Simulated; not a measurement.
Theory: DFT PBE, scalar-relativistic, plane waves, PAW. Settings: cutoff 420 eV, Γ-centred meshes spaced at most about 0.3 Å⁻¹, and about 0.25 Å⁻¹ or finer for metals (2π included), Gaussian smearing. No spin polarisation.

All energies are static (0 K, no zero-point motion).

Question: Order these relaxed structures of Hf₂Br by energy, lowest first, with the energy over the lowest of them.
A.

```
Hf Br
1.0
     3.37091    0.00000    0.00000
    -1.68545    2.91929    0.00000
     0.00000    0.00000   13.62054
Hf Br
4 2
Direct
  0.33333 0.66667 0.41783
  0.33333 0.66667 0.08217
  0.66667 0.33333 0.91783
  0.66667 0.33333 0.58217
  0.00000 0.00000 0.25000
  0.00000 0.00000 0.75000
```

B.

```
Hf Br
1.0
     3.34391    0.00000    0.00000
    -1.67196    2.89591    0.00000
     0.00000    0.00000   15.78191
Hf Br
4 2
Direct
  0.66667 0.33333 0.23407
  0.33333 0.66667 0.08124
  0.33333 0.66667 0.76593
  0.66667 0.33333 0.91876
  0.33333 0.66667 0.35920
  0.66667 0.33333 0.64080
```

Answer: B (0 meV/atom), A (271 meV/atom). Forms: B P-3m1; A P6_3/mmc. Counting Br atoms around Hf (those within 1.25 times the shortest such distance or 1.15 times the sum of covalent radii, 1.27 where that leaves under three; the shortest distance is added where it exceeds 1.18 times the sum of covalent radii; a slash parts the counts of unlike sites): B has Hf 1 from 4.4 Å/3; A has Hf 3. Both come from invented guesses. The lowest form computed isn't among them: it has space group P-3m1 (No. 164), 25.8 Å³/atom and lies 27 meV/atom below the best shown.

Spin–orbit coupling, which can matter for Hf, is left out. Cells relaxed within their symmetry can be saddle points. Some structure types and database cells were kept out of the candidates from the start, so a known form may be missing.
